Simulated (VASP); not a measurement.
# BaTiO3 (Pm-3m) in VASP: band structure with PBE+D3(BJ)

Aim: the band structure of BaTiO3 with PBE+D3(BJ).

Program: VASP 6.6.1. These are calculated values, not measurements. Logs are shortened: lines on timing, memory, paths and dates and some standing lists are left out, and cuts for length are marked.

## Step 1: The crystal as given

Symmetry: Pm-3m, No. 221, cubic system. Conventional cell: a = 4.005 Å, b = 4.005 Å, c = 4.005 Å, α = 90.00°, β = 90.00°, γ = 90.00°. Around Ba (site symmetry m-3m) lie 12 O at 2.83 Å. Around Ti (site symmetry m-3m) lie 6 O at 2.00 Å. O (site symmetry 4/mmm) is surrounded by 2 Ti at 2.00 Å.

The cell was built by a generator and needn't be a form met in nature.

## Step 2: Band structure, PBE+D3(BJ)

POSCAR

```
BaTiO3                                  
1.0
    4.0051101006     -0.0000000000      0.0000000000
    0.0000000000      4.0051101006      0.0000000000
   -0.0000000000     -0.0000000000      4.0051101006
  Ba              Ti              O             
     1     1     3
Direct
     0.0000000000000000    0.0000000000000000    0.0000000000000000
     0.5000000000000000    0.5000000000000000    0.5000000000000000
     0.5000000000000000    0.5000000000000000    0.0000000000000000
     0.0000000000000000    0.5000000000000000    0.5000000000000000
     0.5000000000000000    0.0000000000000000    0.5000000000000000
```

INCAR.step1

```
PREC = Accurate
ENCUT = 520
EDIFF = 1E-6
ISMEAR = 0
SIGMA = 0.02
LREAL = F
LASPH = T
NELM = 80
ALGO = Normal
ISIF = 2
LWAVE = F
LCHARG = T
LMAXMIX = 4
GGA = PE
IVDW = 12
KPAR = 2
```

KPOINTS.step1

```
regular mesh
0
Gamma
  8 8 8
```

INCAR.step2

```
PREC = Accurate
ENCUT = 520
EDIFF = 1E-6
ISMEAR = 0
SIGMA = 0.05
LREAL = F
LASPH = T
NELM = 80
ALGO = Normal
ISIF = 2
LWAVE = F
LCHARG = F
LMAXMIX = 4
GGA = PE
IVDW = 12
ICHARG = 11
KPAR = 2
```

KPOINTS.step2

```
path GXMGRX,MR
20
line-mode
reciprocal
 0.0000000000  0.0000000000  0.0000000000  G
 0.0000000000  0.5000000000  0.0000000000  X

 0.0000000000  0.5000000000  0.0000000000  X
 0.5000000000  0.5000000000  0.0000000000  M

 0.5000000000  0.5000000000  0.0000000000  M
 0.0000000000  0.0000000000  0.0000000000  G

 0.0000000000  0.0000000000  0.0000000000  G
 0.5000000000  0.5000000000  0.5000000000  R

 0.5000000000  0.5000000000  0.5000000000  R
 0.0000000000  0.5000000000  0.0000000000  X

 0.5000000000  0.5000000000  0.0000000000  M
 0.5000000000  0.5000000000  0.5000000000  R
```

Potentials or basis: VASP PAW PBE potentials, release 64 (Ba_sv, Ti_sv, O).

Command:

```bash
$ cat potpaw_PBE.64/Ba_sv/POTCAR potpaw_PBE.64/Ti_sv/POTCAR potpaw_PBE.64/O/POTCAR > POTCAR
$ cp INCAR.step1 INCAR
$ cp KPOINTS.step1 KPOINTS
$ mpirun -np 2 vasp_std > vasp.out
$ cp INCAR.step2 INCAR
$ cp KPOINTS.step2 KPOINTS
$ mpirun -np 2 vasp_std > vasp.out
```

OUTCAR:

```text
PREC = Accurate
   ENCUT = 520
   EDIFF = 1E-6
   ISMEAR = 0
   LREAL = F
   LASPH = T
   NELM = 80
   ISIF = 2
   GGA = PE
   IVDW = 12
   ICHARG = 11
 IVDW          = 12

 ion  position               nearest neighbor table
   1  0.000  0.000  0.000-   3 2.83   4 2.83   5 2.83   4 2.83   5 2.83   3 2.83   4 2.83   4 2.83
                             3 2.83   5 2.83   5 2.83   3 2.83   2 3.47   2 3.47   2 3.47   2 3.47
   2  0.500  0.500  0.500-   3 2.00   4 2.00   5 2.00   3 2.00   5 2.00   4 2.00   1 3.47   1 3.47
                             1 3.47   1 3.47   1 3.47   1 3.47   1 3.47   1 3.47
   3  0.500  0.500  0.000-   2 2.00   2 2.00   1 2.83   1 2.83   1 2.83   1 2.83
   4  0.000  0.500  0.500-   2 2.00   2 2.00   1 2.83   1 2.83   1 2.83   1 2.83
   5  0.500  0.000  0.500-   2 2.00   2 2.00   1 2.83   1 2.83   1 2.83   1 2.83

  LATTYP: Found a simple cubic cell.
 ALAT       =     4.0051101006

  Lattice vectors:

 A1 = (   4.0051101006,   0.0000000000,   0.0000000000)
 A2 = (   0.0000000000,   4.0051101006,   0.0000000000)
 A3 = (   0.0000000000,   0.0000000000,   4.0051101006)

Analysis of symmetry for initial positions (statically):
=====================================================================
 Subroutine PRICEL returns:
 Original cell was already a primitive cell.

 Routine SETGRP: Setting up the symmetry group for a
 simple cubic supercell.

 Subroutine GETGRP returns: Found 48 space group operations
 (whereof 48 operations were pure point group operations)
 out of a pool of 48 trial point group operations.

The static configuration has the point symmetry O_h .

Analysis of symmetry for dynamics (positions and initial velocities):
=====================================================================
 Subroutine PRICEL returns:
 Original cell was already a primitive cell.

 Routine SETGRP: Setting up the symmetry group for a
 simple cubic supercell.

 Subroutine GETGRP returns: Found 48 space group operations
 (whereof 48 operations were pure point group operations)
 out of a pool of 48 trial point group operations.

The dynamic configuration has the point symmetry O_h .

 Subroutine INISYM returns: Found 48 space group operations
 (whereof 48 operations are pure point group operations),
 and found     1 'primitive' translations

----------------------------------------------------------------------------------------

                                     Primitive cell

  volume of cell :      64.2456

  direct lattice vectors                    reciprocal lattice vectors
     4.005110101  0.000000000  0.000000000     0.249681026  0.000000000  0.000000000
     0.000000000  4.005110101  0.000000000     0.000000000  0.249681026  0.000000000
     0.000000000  0.000000000  4.005110101     0.000000000  0.000000000  0.249681026

  length of vectors
     4.005110101  4.005110101  4.005110101     0.249681026  0.249681026  0.249681026

  position of ions in fractional coordinates (direct lattice)
     0.000000000  0.000000000  0.000000000
     0.500000000  0.500000000  0.500000000
     0.500000000  0.500000000  0.000000000
     0.000000000  0.500000000  0.500000000
     0.500000000  0.000000000  0.500000000

  ion indices of the primitive-cell ions
   primitive index   ion index
                 1           1
                 2           2
                 3           3
                 4           4
                 5           5

----------------------------------------------------------------------------------------

 KPOINTS: path GXMGRX,MR

Interpolating k-points between supplied coordinates.

 Line segments in fractional coordinates (reciprocal lattice):
    0.000000  0.000000  0.000000  ...  0.000000  0.500000  0.000000
    0.000000  0.500000  0.000000  ...  0.500000  0.500000  0.000000
    0.500000  0.500000  0.000000  ...  0.000000  0.000000  0.000000
    0.000000  0.000000  0.000000  ...  0.500000  0.500000  0.500000
    0.500000  0.500000  0.500000  ...  0.000000  0.500000  0.000000
    0.500000  0.500000  0.000000  ...  0.500000  0.500000  0.500000

 Generated    20 points on each line segment, for a total of    120 k-points:

 Following reciprocal coordinates:
            Coordinates               Weight
  0.000000  0.000000  0.000000      0.008333
  0.000000  0.026316  0.000000      0.008333
  0.000000  0.052632  0.000000      0.008333
  0.000000  0.078947  0.000000      0.008333
  0.000000  0.105263  0.000000      0.008333
  0.000000  0.131579  0.000000      0.008333
[... 16 lines left out ...]
  0.052632  0.500000  0.000000      0.008333
  0.078947  0.500000  0.000000      0.008333
 [... further k-points ...]
   k-points           NKPTS =    120   k-points in BZ     NKDIM =    120   number of bands    NBANDS=     24
   number of dos      NEDOS =    301   number of ions     NIONS =      5
   total plane-waves  NPLWV =  27000
   dimension x,y,z NGX =    30 NGY =   30 NGZ =   30
   dimension x,y,z NGXF=    60 NGYF=   60 NGZF=   60
   ions per type =               1   1   3
   NGX,Y,Z   is equivalent  to a cutoff of  12.45, 12.45, 12.45 a.u.
   NGXF,Y,Z  is equivalent  to a cutoff of  24.91, 24.91, 24.91 a.u.
 SYSTEM =  unknown system
   PREC   = accura    normal or accurate (medium, high low for compatibility)
   ISTART =      0    job   : 0-new  1-cont  2-samecut
   ICHARG =     11    charge: 1-file 2-atom 10-const
   ISPIN  =      1    spin polarized calculation?
   LNONCOLLINEAR =      F non collinear calculations
   LSORBIT =      F    spin-orbit coupling
   LASPH  =      T    aspherical Exc in radial PAW
   ENCUT  =  520.0 eV  38.22 Ry    6.18 a.u.   7.45  7.45  7.45*2*pi/ulx,y,z
   NELM   =     80;   NELMIN=  2; NELMDL=  0     # of ELM steps
   EDIFF  = 0.1E-05   stopping-criterion for ELM
   LREAL  =      F    real-space projection
   EDIFFG = 0.1E-04   stopping-criterion for IOM
   NSW    =      0    number of steps for IOM
   IBRION =     -1    ionic relax: 0-MD 1-quasi-New 2-CG
   NFREE  =      0    steps in history (QN), initial steepest desc. (CG)
   ISIF   =      2    stress and relaxation
   ISYM   =      2    0-nonsym 1-usesym 2-fastsym
   POTIM  = 0.5000    time-step for ionic-motion
   TEBEG  =    0.0;   TEEND  =   0.0 temperature during run
   PSTRESS=    0.0 pullay stress
   NELECT =      40.0000    total number of electrons
   NUPDOWN=      -1.0000    fix difference up-down
   EMIN   =  10.00;   EMAX   =-10.00  energy-range for DOS
   EFERMI =   0.00;   METHOD = LEGACY
   ISMEAR =     0;   SIGMA  =   0.05  broadening in eV -4-tet -1-fermi 0-gaus
   EFERMI_NEDOS =   21; number of points for ismear=-14 and -15
   IALGO  =     38    algorithm
   IMIX   =      4    mixing-type and parameters
     AMIX     =   0.40;   BMIX     =  1.00
     AMIX_MAG =   1.60;   BMIX_MAG =  1.00
  volume/ion in A,a.u.               =      12.85        86.71
  Fermi-wavevector in a.u.,A,eV,Ry     =   1.397914  2.641674 26.587999  1.954163
  Thomas-Fermi vector in A             =   2.521123
   LORBIT       =      0    0 simple, 1 ext, 2 COOP (PROOUT), +10 PAW based schemes
   GGA     = PE    functional components
   LHFCALC =     F    Hartree Fock is set to
   AEXX    =    0.0000 exact exchange contribution
   IVDW    =    12    specifies the selected vdW correction
   LEPSILON=     F    determine dielectric tensor
   LRPA    =     F    only Hartree local field effects (RPA)
 non-spin polarized calculation
 Gauss-broadening in eV      SIGMA  =   0.05
  energy-cutoff  :      520.00
  volume of cell :       64.25
 maximum number of plane-waves:      1759
 NGX is ok and might be reduce to    30

 number of electron      39.9999976 magnetization

 Free energy of the ion-electron system (eV)
  ---------------------------------------------------
  ext. energy  EPLUGINS =         0.00000000
  ---------------------------------------------------
  free energy    TOTEN  =       -38.58181965 eV

  energy without entropy =      -38.58181965  energy(sigma->0) =      -38.58181965

 E-fermi :   4.0426     XC(G=0): -11.2499

 val. band max:        3.8189961685   @ k =   0.5000   0.5000   0.5000
 cond. band min:       5.5596338185   @ k =   0.0000   0.0000   0.0000
 fundamental gap:      1.7406376500
 Fermi energy:         4.0425952438

 k-point     1 :       0.0000    0.0000    0.0000
  band No.  band energies     occupation
      1     -52.8277      2.00000
      2     -29.0376      2.00000
      3     -29.0376      2.00000
      4     -29.0376      2.00000
      5     -20.9991      2.00000
      6     -13.0698      2.00000
[... 16 lines left out ...]
     23       5.5596      0.00000
     24       7.7076      0.00000

 k-point     2 :       0.0000    0.0263    0.0000
  band No.  band energies     occupation
      1     -52.8277      2.00000
      2     -29.0379      2.00000
      3     -29.0376      2.00000
      4     -29.0376      2.00000
      5     -20.9983      2.00000
      6     -13.0699      2.00000
[... 16 lines left out ...]
     23       5.5757      0.00000
     24       7.7077      0.00000

 k-point     3 :       0.0000    0.0526    0.0000
  band No.  band energies     occupation
      1     -52.8277      2.00000
      2     -29.0390      2.00000
      3     -29.0375      2.00000
      4     -29.0375      2.00000
      5     -20.9960      2.00000
      6     -13.0703      2.00000
[... 16 lines left out ...]
     23       5.6225      0.00000
     24       7.7078      0.00000

 k-point     4 :       0.0000    0.0789    0.0000
  band No.  band energies     occupation
      1     -52.8277      2.00000
      2     -29.0407      2.00000
      3     -29.0375      2.00000
      4     -29.0375      2.00000
      5     -20.9921      2.00000
      6     -13.0715      2.00000
[... 16 lines left out ...]
     23       5.6968      0.00000
     24       7.7084      0.00000

 k-point     5 :       0.0000    0.1053    0.0000
  band No.  band energies     occupation
      1     -52.8276      2.00000
      2     -29.0431      2.00000
      3     -29.0374      2.00000
      4     -29.0374      2.00000
      5     -20.9869      2.00000
      6     -13.0740      2.00000
[... 16 lines left out ...]
     23       5.7938      0.00000
     24       7.7085      0.00000

 k-point     6 :       0.0000    0.1316    0.0000
  band No.  band energies     occupation
      1     -52.8275      2.00000
      2     -29.0460      2.00000
      3     -29.0373      2.00000
      4     -29.0373      2.00000
      5     -20.9804      2.00000
      6     -13.0788      2.00000
[... 16 lines left out ...]
     23       5.9084      0.00000
     24       7.7090      0.00000
[... 379 lines left out ...]
 k-point    21 :       0.0000    0.5000    0.0000
  band No.  band energies     occupation
      1     -52.8267      2.00000
      2     -29.0893      2.00000
      3     -29.0356      2.00000
      4     -29.0356      2.00000
      5     -20.8807      2.00000
      6     -13.2942      2.00000
[... 16 lines left out ...]
     23       7.2938      0.00000
     24       7.7146      0.00000

 k-point    22 :       0.0263    0.5000    0.0000
  band No.  band energies     occupation
      1     -52.8267      2.00000
      2     -29.0893      2.00000
      3     -29.0359      2.00000
      4     -29.0356      2.00000
      5     -20.8802      2.00000
      6     -13.2909      2.00000
[... 16 lines left out ...]
     23       7.2943      0.00000
     24       7.7305      0.00000

 k-point    23 :       0.0526    0.5000    0.0000
  band No.  band energies     occupation
      1     -52.8267      2.00000
      2     -29.0892      2.00000
      3     -29.0370      2.00000
      4     -29.0355      2.00000
      5     -20.8786      2.00000
      6     -13.2810      2.00000
[... 16 lines left out ...]
     23       7.2960      0.00000
     24       7.7760      0.00000

 k-point    24 :       0.0789    0.5000    0.0000
  band No.  band energies     occupation
      1     -52.8266      2.00000
      2     -29.0891      2.00000
      3     -29.0387      2.00000
      4     -29.0355      2.00000
      5     -20.8762      2.00000
      6     -13.2647      2.00000
[... 16 lines left out ...]
     23       7.2993      0.00000
     24       7.8457      0.00000

 [... further k-points ...]

------------------------ aborting loop because EDIFF is reached ----------------------------------------

 Edisp (eV)   -1.32191

 E8    (eV) :    -0.6010

  FORCE on cell =-STRESS in cart. coord.  units (eV):
  Direction    XX          YY          ZZ          XY          YZ          ZX
  --------------------------------------------------------------------------------------
  -------------------------------------------------------------------------------------
  Total       5.36040     5.36040     5.36040     0.00000     0.00000     0.00000
  in kB     133.67944   133.67944   133.67944     0.00000     0.00000     0.00000
  external pressure =      133.68 kB  Pullay stress =        0.00 kB

 VOLUME and BASIS-vectors are now :
 -----------------------------------------------------------------------------
  energy-cutoff  :      520.00
  volume of cell :       64.25
      direct lattice vectors                 reciprocal lattice vectors
     4.005110101  0.000000000  0.000000000     0.249681026  0.000000000  0.000000000
     0.000000000  4.005110101  0.000000000     0.000000000  0.249681026  0.000000000
     0.000000000  0.000000000  4.005110101     0.000000000  0.000000000  0.249681026

 POSITION                                       TOTAL-FORCE (eV/Angst)
 -----------------------------------------------------------------------------------
      0.00000      0.00000      0.00000         0.000000      0.000000      0.000000
      2.00256      2.00256      2.00256         0.000000      0.000000      0.000000
      2.00256      2.00256      0.00000         0.000000      0.000000      0.000000
      0.00000      2.00256      2.00256         0.000000      0.000000      0.000000
      2.00256      0.00000      2.00256         0.000000      0.000000      0.000000
 -----------------------------------------------------------------------------------
    total drift:                               -0.000000      0.000000     -0.000000

  FREE ENERGIE OF THE ION-ELECTRON SYSTEM (eV)
  ---------------------------------------------------
  free  energy   TOTEN  =       -39.9037260327 eV

  energy  without entropy=      -39.9037260327  energy(sigma->0) =      -39.90372603
```

It took 66 s on 2 MPI ranks of Intel Xeon Platinum 8259CL at 2.50GHz (Skylake/Cascade Lake), shared host; peak memory 0.31 GiB.

Results:

* Band gap on the k mesh: 1.74 eV, indirect (least direct gap 1.89 eV)
* Band gap along the path: 1.74 eV, indirect (least direct gap 1.89 eV)
* Dispersion energy per atom: -0.264 eV

Levels at the corners of the path, in eV from the valence-band top:
| point | band 18 | band 19 | band 20 | band 21 | band 22 | band 23 |
| --- | --- | --- | --- | --- | --- | --- |
| Γ | -0.15 | -0.15 | -0.15 | 1.74 | 1.74 | 1.74 |
| X | -1.83 | -0.71 | -0.71 | 1.90 | 3.47 | 3.47 |
| X | -1.83 | -0.71 | -0.71 | 1.90 | 3.47 | 3.47 |
| M | -0.87 | -0.87 | -0.09 | 3.48 | 3.48 | 3.90 |
| M | -0.87 | -0.87 | -0.09 | 3.48 | 3.48 | 3.90 |
| Γ | -0.15 | -0.15 | -0.15 | 1.74 | 1.74 | 1.74 |
| Γ | -0.15 | -0.15 | -0.15 | 1.74 | 1.74 | 1.74 |
| R | 0.00 | 0.00 | 0.00 | 4.14 | 4.14 | 4.14 |
| R | 0.00 | 0.00 | 0.00 | 4.14 | 4.14 | 4.14 |
| X | -1.83 | -0.71 | -0.71 | 1.90 | 3.47 | 3.47 |
| M | -0.87 | -0.87 | -0.09 | 3.48 | 3.48 | 3.90 |
| R | 0.00 | 0.00 | 0.00 | 4.14 | 4.14 | 4.14 |

Caveat: the log is that of the step along the path at fixed density, whose energy, stress, charges and moments have no meaning; spin-orbit coupling is left out, which moves the levels of the heavy elements.
